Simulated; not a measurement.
This guess for Al3BSb2 is about to be relaxed.

```cif
data_structure
_symmetry_space_group_name_H-M 'P 1'
_symmetry_Int_Tables_number 1
_cell_length_a 5.5317
_cell_length_b 5.5317
_cell_length_c 6.9978
_cell_angle_alpha 128.197
_cell_angle_beta 128.197
_cell_angle_gamma 45.345
_cell_volume 113.06
loop_
_atom_site_label
_atom_site_type_symbol
_atom_site_fract_x
_atom_site_fract_y
_atom_site_fract_z
_atom_site_occupancy
Al1 Al 0.85235 0.85235 0.31776 1
Al2 Al 0.82104 0.82104 0.87262 1
Al3 Al 0.16505 0.16505 0.09770 1
B1 B 0.16147 0.16147 0.70766 1
Sb1 Sb 0.54364 0.54364 0.29720 1
Sb2 Sb 0.45644 0.45644 0.70706 1
```

Method: DFT PBE, scalar-relativistic, plane waves, PAW. Cutoff 420 eV, Gaussian smearing, Γ-centred meshes. Cell and atoms relax first on a coarse mesh, the cell is then made exact in the group found at 0.06 to 0.08 Å, and last on a converged mesh; the steps can't lower the symmetry of their start. No spin polarisation.

A guess keeps its type if space group and coordination stay and the shape of the cell changes little (axis ratios within about 15 %, angles within 6°); the volume may change.

Question: Does this structure survive the relaxation?

Answer: It doesn't keep its type. The symmetry stays Cm (No. 8). The volume per atom grows by 11.4 %, from 18.8 to 21.0 Å³. The shortest distance goes from 2.42 Å (Al–B) to 2.09 Å (Al–B). Counting neighbours within 15 % of an atom's shortest distance, the start has Al 3/6, B 4, Sb 12 and the end Al 1/2, B 4, Sb 1/5. In detail, at the end around Al on its first site lie 1 B at 2.14 Å, 3 Al at 2.86–2.90 Å, 2 Sb at 3.06 Å, 2 Al at 3.53 Å and 1 Sb at 3.55 Å; B is surrounded by 3 Al at 2.09–2.14 Å, 1 Al at 2.28 Å and 1 Sb at 2.48 Å; around Sb on its first site lie 2 Al at 2.84 Å, 1 Sb at 2.87 Å and 2 Al at 3.06 Å; 3 more sites not described.

```cif
data_structure
_symmetry_space_group_name_H-M 'Cm'
_symmetry_Int_Tables_number 8
_cell_length_a 11.5663
_cell_length_b 3.8052
_cell_length_c 7.0138
_cell_angle_alpha 90.000
_cell_angle_beta 125.285
_cell_angle_gamma 90.000
_cell_volume 251.98
loop_
_atom_site_label
_atom_site_type_symbol
_atom_site_symmetry_multiplicity
_atom_site_Wyckoff_symbol
_atom_site_fract_x
_atom_site_fract_y
_atom_site_fract_z
_atom_site_occupancy
Al1 Al 2 a 0.96407 0.00000 0.55221 1
Al2 Al 2 a 0.24012 0.50000 0.61249 1
Al3 Al 2 a 0.73259 0.50000 0.32896 1
B1 B 2 a 0.15089 0.00000 0.55716 1
Sb1 Sb 2 a 0.07653 0.50000 0.96486 1
Sb2 Sb 2 a 0.33580 0.00000 0.98433 1
```

Energies over the elements count from the elements' standard structures at the same level, with no fitted energy shifts.

Question: At what energy does it end?

Answer: +0.26 eV/atom. A positive value: parting into the elements would lower its energy.

The last run used a 10×10×6 mesh (in the run's order of axes) for its 6-atom cell and Gaussian smearing of 0.10 eV. These runs have no spin–orbit coupling, which can matter for Sb. A structure relaxed within its symmetry needn't be a true minimum. Another cell of the same search, in C2/m, lies 246 meV/atom lower, so this cell isn't the stable form at this level.

In counts of neighbours, a slash parts the counts of unlike sites.

Run times: 3 of the runs behind this (PBE cell relaxation; inputs of 6 to 12 atoms) took 28 s to 4.5 min of wall time each, on one thread of AMD EPYC 9R45 (Zen 5). Launch command: `dft run input.yaml --threads 1 --pin off --max-ram 2560MiB --backend cpu --events-out ev --progress --plain --runs-dir out`. The hosts were shared with other jobs. The program was a development build.
